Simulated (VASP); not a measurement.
# ZnO: transport in the constant relaxation-time approximation

ZnO, P6_3mc (no. 186), 4 atoms in the cell. PBE, Boltzmann transport, constant relaxation time; PAW potentials Zn, O (PBE set).

Dense mesh (KPOINTS_ELPH): 30 × 30 × 17.

## Input

INCAR:
```
PREC     = Accurate       # precision mode
ENCUT    = 640            # plane-wave cutoff, eV
EDIFF    = 1E-8           # SCF threshold, eV
LREAL    = False          # projectors in reciprocal space
LASPH    = True           # aspherical terms in the spheres
LWAVE    = False          # write WAVECAR
LCHARG   = False          # write CHGCAR
ALGO     = Normal         # electronic algorithm
NELM     = 100            # most SCF steps
ISMEAR   = 0              # smearing method
SIGMA    = 0.01           # smearing width, eV
EFERMI   = MIDGAP       
GGA      = PE             # functional
ELPH_MODE= TRANSPORT    
ELPH_SCATTERING_APPROX= CRTA         
TRANSPORT_RELAXATION_TIME= 1E-14        
ELPH_ISMEAR= -24          
ELPH_SELFEN_TEMPS= 300 500 700 900
ELPH_SELFEN_CARRIER_DEN= -1e19 -1e18 -1e16 1e16 1e18 1e19
TRANSPORT_NEDOS= 5001         
ELPH_FERMI_NEDOS= 5001         
KPAR     = 4            
ELPH_NBANDS= 34            
```

KPOINTS:
```
Automatic mesh
0
Gamma
  13 13 7
  0 0 0
```

KPOINTS_ELPH:
```
Automatic mesh
0
Gamma
  30 30 17
  0 0 0
```

POSCAR:
```
ZnO
1.0
    3.2493080000      0.0000000000      0.0000000000
   -1.6246540000      2.8139832727      0.0000000000
    0.0000000000      0.0000000000      5.2057090000
Zn O
2 2
Direct
    0.6666666667      0.3333333333      0.0000000000
    0.3333333333      0.6666666667      0.5000000000
    0.3333333333      0.6666666667      0.8790100000
    0.6666666667      0.3333333333      0.3790100000
```

Commands:
```
cat potpaw_PBE.64/Zn/POTCAR potpaw_PBE.64/O/POTCAR > POTCAR
mpirun -np 4 vasp_std > vasp.out
```

## Result

- Electron mobility at 300 K (cm^2/(V s)): 155
- Hole mobility at 300 K (cm^2/(V s)): 9
- Electrons less holes for that mobility (10^18 cm^-3): 0.01
- Holes less electrons for that mobility (10^18 cm^-3): 0.01
- Seebeck coefficient under electron doping at 300 K (uV/K): -618
- Seebeck coefficient under hole doping at 300 K (uV/K): 1042

Transport by carrier density, chemical potential or approximation:

| approximation | T (K) | electrons less holes (cm^-3) | conductivity (S/m) | mobility (cm^2/(V s)) | Seebeck (uV/K) |
|---|---|---|---|---|---|
| CRTA | 300 | -1.00e+19 | 1.46e+03 | 9.1 | 449.8 |
| CRTA | 300 | -1.00e+18 | 146 | 9.1 | 647.5 |
| CRTA | 300 | -1.00e+16 | 1.46 | 9.1 | 1042.5 |
| CRTA | 300 | 1.00e+16 | 24.8 | 155 | -617.9 |
| CRTA | 300 | 1.00e+18 | 2.44e+03 | 152 | -240.4 |
| CRTA | 300 | 1.00e+19 | 2.02e+04 | 126 | -89.6 |

Limits: Conductivity, mobility and heat conductivity scale with the typed relaxation time, here the same at all temperatures, so the change of scattering with temperature is missing; mobilities and Seebeck coefficients hold at a net 1e+16 electrons or 1e+16 holes per cm3, the lowest densities typed.

VASP 6.6.1 took 177 s on 4 cores (Intel Xeon 6975P-C (Granite Rapids)), a shared host.
